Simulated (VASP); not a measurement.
# CdTe (Fm-3m) in VASP: a series of runs

Aim: see how the results for CdTe move with the level of theory and the settings. Levels: PBE, LDA. Tasks: relaxation of cell and atoms.

All numbers are computed with VASP 6.6.1; they aren't measurements. Logs are shortened: lines on timing, memory, paths and dates and some standing lists are left out, and cuts for length are marked.

## Step 1: The crystal as given

Symmetry: Fm-3m, No. 225, cubic system. The conventional cell has a = 6.410 Å, b = 6.410 Å, c = 6.410 Å, α = 90.00°, β = 90.00°, γ = 90.00°. Around Te (site symmetry m-3m) lie 6 Cd at 3.21 Å. Cd (site symmetry m-3m) is surrounded by 6 Te at 3.21 Å.

The cell was built by a generator and needn't be a form met in nature.

## Step 2: Relaxation of cell and atoms, PBE

Input file INCAR:

```
SYSTEM = CdTe
ALGO = Normal ; EDIFF = 1E-6
EDIFFG = -0.01 ; ENCUT = 600
GGA = PE ; IBRION = 2
ISIF = 3 ; ISMEAR = 0
LASPH = .True. ; LCHARG = .False.
LREAL = .False. ; LWAVE = .False.
NELM = 80 ; NSW = 90
PREC = Accurate ; SIGMA = 0.03
```

Input file KPOINTS:

```
k-points
0
Gamma
  10 10 10
  0 0 0
```

Input file POSCAR:

```
CdTe
1.0
    0.0000000000      3.2050000000      3.2050000000
    3.2050000000      0.0000000000      3.2050000000
    3.2050000000      3.2050000000      0.0000000000
Te Cd
1 1
Direct
    0.5000000000      0.5000000000      0.5000000000
    0.0000000000      0.0000000000      0.0000000000
```

Potentials or basis: VASP PAW PBE potentials, release 64 (Te, Cd).

The run is started by

```
cat potpaw_PBE.64/Te/POTCAR potpaw_PBE.64/Cd/POTCAR > POTCAR
mpirun -np 1 vasp_std > vasp.out
```

OUTCAR:

```text
SYSTEM = CdTe
   EDIFF = 1E-6
   EDIFFG = -0.01
   ENCUT = 600
   GGA = PE
   IBRION = 2
   ISIF = 3
   ISMEAR = 0
   LASPH = .True.
   LREAL = .False.
   NELM = 80
   NSW = 90
   PREC = Accurate

 ion  position               nearest neighbor table
   1  0.500  0.500  0.500-   2 3.21   2 3.21   2 3.21   2 3.21   2 3.21   2 3.21
   2  0.000  0.000  0.000-   1 3.21   1 3.21   1 3.21   1 3.21   1 3.21   1 3.21

  LATTYP: Found a face centered cubic cell.
 ALAT       =     6.4100000000

  Lattice vectors:

 A1 = (   0.0000000000,   3.2050000000,   3.2050000000)
 A2 = (   3.2050000000,   0.0000000000,   3.2050000000)
 A3 = (   3.2050000000,   3.2050000000,   0.0000000000)

Analysis of symmetry for initial positions (statically):
=====================================================================
 Subroutine PRICEL returns:
 Original cell was already a primitive cell.

 Routine SETGRP: Setting up the symmetry group for a
 face centered cubic supercell.

 Subroutine GETGRP returns: Found 48 space group operations
 (whereof 48 operations were pure point group operations)
 out of a pool of 48 trial point group operations.

The static configuration has the point symmetry O_h .

Analysis of symmetry for dynamics (positions and initial velocities):
=====================================================================
 Subroutine PRICEL returns:
 Original cell was already a primitive cell.

 Routine SETGRP: Setting up the symmetry group for a
 face centered cubic supercell.

 Subroutine GETGRP returns: Found 48 space group operations
 (whereof 48 operations were pure point group operations)
 out of a pool of 48 trial point group operations.

The dynamic configuration has the point symmetry O_h .

 Subroutine INISYM returns: Found 48 space group operations
 (whereof 48 operations are pure point group operations),
 and found     1 'primitive' translations

----------------------------------------------------------------------------------------

                                     Primitive cell

  volume of cell :      65.8437

  direct lattice vectors                    reciprocal lattice vectors
     0.000000000  3.205000000  3.205000000    -0.156006240  0.156006240  0.156006240
     3.205000000  0.000000000  3.205000000     0.156006240 -0.156006240  0.156006240
     3.205000000  3.205000000  0.000000000     0.156006240  0.156006240 -0.156006240

  length of vectors
     4.532554467  4.532554467  4.532554467     0.270210734  0.270210734  0.270210734

  position of ions in fractional coordinates (direct lattice)
     0.500000000  0.500000000  0.500000000
     0.000000000  0.000000000  0.000000000

  ion indices of the primitive-cell ions
   primitive index   ion index
                 1           1
                 2           2

----------------------------------------------------------------------------------------

 KPOINTS: k-points

Automatic generation of k-mesh.
 Grid dimensions read from file:
 generate k-points for:   10   10   10

 Generating k-lattice:

  Cartesian coordinates                     Fractional coordinates (reciprocal lattice)
    -0.015600624  0.015600624  0.015600624     0.100000000  0.000000000  0.000000000
     0.015600624 -0.015600624  0.015600624     0.000000000  0.100000000  0.000000000
     0.015600624  0.015600624 -0.015600624     0.000000000  0.000000000  0.100000000

  Length of vectors
     0.027021073  0.027021073  0.027021073

  Shift w.r.t. Gamma in fractional coordinates (k-lattice)
     0.000000000  0.000000000  0.000000000

 Subroutine IBZKPT returns following result:
 ===========================================

 Found     47 irreducible k-points:

 Following reciprocal coordinates:
            Coordinates               Weight
  0.000000  0.000000  0.000000      1.000000
  0.100000  0.000000  0.000000      8.000000
  0.200000  0.000000  0.000000      8.000000
  0.300000  0.000000  0.000000      8.000000
  0.400000  0.000000  0.000000      8.000000
  0.500000  0.000000  0.000000      4.000000
[... 16 lines left out ...]
  0.300000  0.300000  0.000000      6.000000
  0.400000  0.300000  0.000000     24.000000
 [... further k-points ...]
   k-points           NKPTS =     47   k-points in BZ     NKDIM =     47   number of bands    NBANDS=     13
   number of dos      NEDOS =    301   number of ions     NIONS =      2
   total plane-waves  NPLWV =  46656
   dimension x,y,z NGX =    36 NGY =   36 NGZ =   36
   dimension x,y,z NGXF=    72 NGYF=   72 NGZF=   72
   ions per type =               1   1
   NGX,Y,Z   is equivalent  to a cutoff of  13.20, 13.20, 13.20 a.u.
   NGXF,Y,Z  is equivalent  to a cutoff of  26.41, 26.41, 26.41 a.u.
 SYSTEM =  CdTe
   PREC   = accura    normal or accurate (medium, high low for compatibility)
   ISTART =      0    job   : 0-new  1-cont  2-samecut
   ICHARG =      2    charge: 1-file 2-atom 10-const
   ISPIN  =      1    spin polarized calculation?
   LNONCOLLINEAR =      F non collinear calculations
   LSORBIT =      F    spin-orbit coupling
   LASPH  =      T    aspherical Exc in radial PAW
   ENCUT  =  600.0 eV  44.10 Ry    6.64 a.u.   9.05  9.05  9.05*2*pi/ulx,y,z
   NELM   =     80;   NELMIN=  2; NELMDL= -5     # of ELM steps
   EDIFF  = 0.1E-05   stopping-criterion for ELM
   LREAL  =      F    real-space projection
   EDIFFG = -.1E-01   stopping-criterion for IOM
   NSW    =     90    number of steps for IOM
   IBRION =      2    ionic relax: 0-MD 1-quasi-New 2-CG
   NFREE  =      1    steps in history (QN), initial steepest desc. (CG)
   ISIF   =      3    stress and relaxation
   ISYM   =      2    0-nonsym 1-usesym 2-fastsym
   POTIM  = 0.5000    time-step for ionic-motion
   TEBEG  =    0.0;   TEEND  =   0.0 temperature during run
   PSTRESS=    0.0 pullay stress
   NELECT =      18.0000    total number of electrons
   NUPDOWN=      -1.0000    fix difference up-down
   EMIN   =  10.00;   EMAX   =-10.00  energy-range for DOS
   EFERMI =   0.00;   METHOD = LEGACY
   ISMEAR =     0;   SIGMA  =   0.03  broadening in eV -4-tet -1-fermi 0-gaus
   EFERMI_NEDOS =   21; number of points for ismear=-14 and -15
   IALGO  =     38    algorithm
   IMIX   =      4    mixing-type and parameters
     AMIX     =   0.40;   BMIX     =  1.00
     AMIX_MAG =   1.60;   BMIX_MAG =  1.00
  volume/ion in A,a.u.               =      32.92       222.17
  Fermi-wavevector in a.u.,A,eV,Ry     =   1.062497  2.007828 15.359610  1.128899
  Thomas-Fermi vector in A             =   2.197950
   LORBIT       =      0    0 simple, 1 ext, 2 COOP (PROOUT), +10 PAW based schemes
   GGA     = PE    functional components
   LHFCALC =     F    Hartree Fock is set to
   AEXX    =    0.0000 exact exchange contribution
   IVDW    =     0    specifies the selected vdW correction
   LEPSILON=     F    determine dielectric tensor
   LRPA    =     F    only Hartree local field effects (RPA)
 conjugate gradient relaxation of ions
 non-spin polarized calculation
 Gauss-broadening in eV      SIGMA  =   0.03
  energy-cutoff  :      600.00
  volume of cell :       65.84
 maximum number of plane-waves:      2210
   NGX = 19   NGY = 19   NGZ = 19

--------------------------------------- Ionic step        1  -------------------------------------------

 number of electron      17.9999995 magnetization

 Free energy of the ion-electron system (eV)
  ---------------------------------------------------
  ext. energy  EPLUGINS =         0.00000000
  ---------------------------------------------------
  free energy    TOTEN  =        -4.32264808 eV

  energy without entropy =       -4.32170252  energy(sigma->0) =       -4.32217530

------------------------ aborting loop because EDIFF is reached ----------------------------------------

  FORCE on cell =-STRESS in cart. coord.  units (eV):
  Direction    XX          YY          ZZ          XY          YZ          ZX
  --------------------------------------------------------------------------------------
  -------------------------------------------------------------------------------------
  Total       -1.8375077     -1.8375077     -1.8375077      0.0000000      0.0000000     -0.0000000
  in kB      -44.7121600    -44.7121600    -44.7121600      0.0000000      0.0000000     -0.0000000
  external PRESSURE =     -44.7121600 kB  Pullay stress =       0.0000000 kB
[... 57 lines left out ...]
  energy  without entropy=       -4.4537990593  energy(sigma->0) =       -4.45415858

--------------------------------------- Ionic step        3  -------------------------------------------

 number of electron      17.9999997 magnetization

 Free energy of the ion-electron system (eV)
  ---------------------------------------------------
  ext. energy  EPLUGINS =         0.00000000
  ---------------------------------------------------
  free energy    TOTEN  =        -4.45455628 eV

  energy without entropy =       -4.45383185  energy(sigma->0) =       -4.45419407

 E-fermi :   3.8269     XC(G=0):  -9.6578

 val. band max:        3.8233152189   @ k =  -0.4000   0.5000   0.1000
 cond. band min:       3.8544989190   @ k =  -0.3000   0.1000   0.0000
 fundamental gap:      0.0311837001
 Fermi energy:         3.8269016613

 k-point     1 :       0.0000    0.0000    0.0000
  band No.  band energies     occupation
      1      -7.6930      2.00000
      2      -4.4726      2.00000
      3      -4.4726      2.00000
      4      -4.4337      2.00000
      5      -4.4337      2.00000
      6      -4.4337      2.00000
      7       3.3784      2.00000
      8       3.3784      2.00000
      9       3.3784      2.00000
     10       4.0874      0.00000
     11      10.9200      0.00000
     12      10.9200      0.00000
     13      10.9200      0.00000
[... 353 lines left out ...]
 k-point    24 :       0.4000    0.3000    0.0000
  band No.  band energies     occupation
      1      -6.9458      2.00000
      2      -4.4786      2.00000
      3      -4.4533      2.00000
      4      -4.3605      2.00000
      5      -4.3446      2.00000
      6      -4.1891      2.00000
      7       0.1898      2.00000
      8       1.9621      2.00000
      9       2.1957      2.00000
     10       4.0379      0.00000
     11       8.6053      0.00000
     12      10.9740      0.00000
     13      11.4828      0.00000

 [... further k-points ...]

------------------------ aborting loop because EDIFF is reached ----------------------------------------

  FORCE on cell =-STRESS in cart. coord.  units (eV):
  Direction    XX          YY          ZZ          XY          YZ          ZX
  --------------------------------------------------------------------------------------
  -------------------------------------------------------------------------------------
  Total        0.0033256      0.0033256      0.0033256      0.0000000     -0.0000000      0.0000000
  in kB        0.0925075      0.0925075      0.0925075      0.0000000     -0.0000000      0.0000000
  external PRESSURE =       0.0925075 kB  Pullay stress =       0.0000000 kB
[... 17 lines left out ...]
  FREE ENERGIE OF THE ION-ELECTRON SYSTEM (eV)
  ---------------------------------------------------
  free  energy   TOTEN  =        -4.4545562811 eV

  energy  without entropy=       -4.4538318548  energy(sigma->0) =       -4.45419407

 reached required accuracy - stopping structural energy minimisation
```

Wall time 52 s (1 thread of Intel Xeon 6975P-C (Granite Rapids), shared host); peak memory 0.24 GiB.

Results:

```
Free energy                            : -4.4546 eV
Relaxed volume                         : 28.80 Å³/atom
Relaxed cell                           : a = 4.335 Å, b = 4.335 Å, c = 4.335 Å, α = 60.00°, β = 60.00°, γ = 60.00°
Space group after relaxing (to 0.05 Å) : Fm-3m (No. 225)
Energy gained by relaxing              : 66.0 meV/atom
Ionic steps                            : 3
Pressure after relaxing                : 0.0 GPa
Band gap on the k mesh                 : none (metal or under the smearing width)
```

Step by step:
```csv
step,energy change (eV),largest force (eV/Å),pressure (GPa),volume (Å³)
1,0.0000,0.0000,-4.47,65.84
2,-0.1319,0.0000,0.11,57.47
3,-0.1319,0.0000,0.01,57.60
```

Final structure:
```cif
data_structure
_symmetry_space_group_name_H-M 'P 1'
_symmetry_Int_Tables_number 1
_cell_length_a 4.3349
_cell_length_b 4.3349
_cell_length_c 4.3349
_cell_angle_alpha 60.000
_cell_angle_beta 60.000
_cell_angle_gamma 60.000
_cell_volume 57.60
loop_
_atom_site_label
_atom_site_type_symbol
_atom_site_fract_x
_atom_site_fract_y
_atom_site_fract_z
_atom_site_occupancy
Te1 Te 0.50000 0.50000 0.50000 1
Cd1 Cd 0.00000 0.00000 0.00000 1
```

Spin-orbit coupling is left out, which matters for the levels of Te.

[end of part 1 of 2]
